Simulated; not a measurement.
14N nuclear quadrupole resonance in ZrN under strain

Cell: a structure deposited in the COD, relaxed with PBE at fixed cell and then changed (z compressed by 2 %, ions relaxed).

```
Zr N
1.0
     0.00000    2.28423    2.23855
     2.28423    0.00000    2.23855
     2.28423    2.28423    0.00000
Zr N
1 1
Direct
  0.00000 0.00000 0.00000
  0.50000 0.50000 0.50000
```

Atoms are numbered from 1 in the order listed; like atoms form one site, named after its first atom.

Level of theory: DFT, PBE, plane waves and PAW, scalar-relativistic, 420 eV cutoff, Γ-centred 18×18×18 k-points, Fermi–Dirac smearing 0.05 eV.

14N: I = 1, Q = 20.44 mb (year-2017 value). Static lattice, zero field.

Question: The simulated lines lie at 0.260 MHz. What are |C_Q|, η and |V_zz| at N?

Answer: For I = 1 the lines are ν± = (3/4)|C_Q|(1 ± η/3) and ν₀ = |C_Q|η/2. Here |C_Q| = 0.347 MHz, η = 0.00 and |V_zz| = 0.70 × 10²¹ V/m². The calculation gives V_zz negative; the lines don't show the sign. The site has 6 Zr at 2.24–2.28 Å.

An axis of threefold or higher order runs through N, so V_zz lies along it and η is zero.

With no gap above 0.1 eV, as in a metal, the gradients can converge slowly in k. Without spin–orbit coupling (the program notes it for Zr) the gradients can shift by some per cent, and by up to a factor of two, as the program warns. At this changed cell the PBE pressure is 10 GPa.

The run behind this (2 atoms in its input) took 9.6 s (wall time) on one thread of Intel Xeon Platinum 8488C (Sapphire Rapids), with a peak memory of 0.54 GiB. The command was `dft run input.yaml --threads 1 --pin off --max-ram 3072MiB --backend cpu --events-out ev --progress --plain --runs-dir out`. The host was shared with other jobs. The program was a development build.
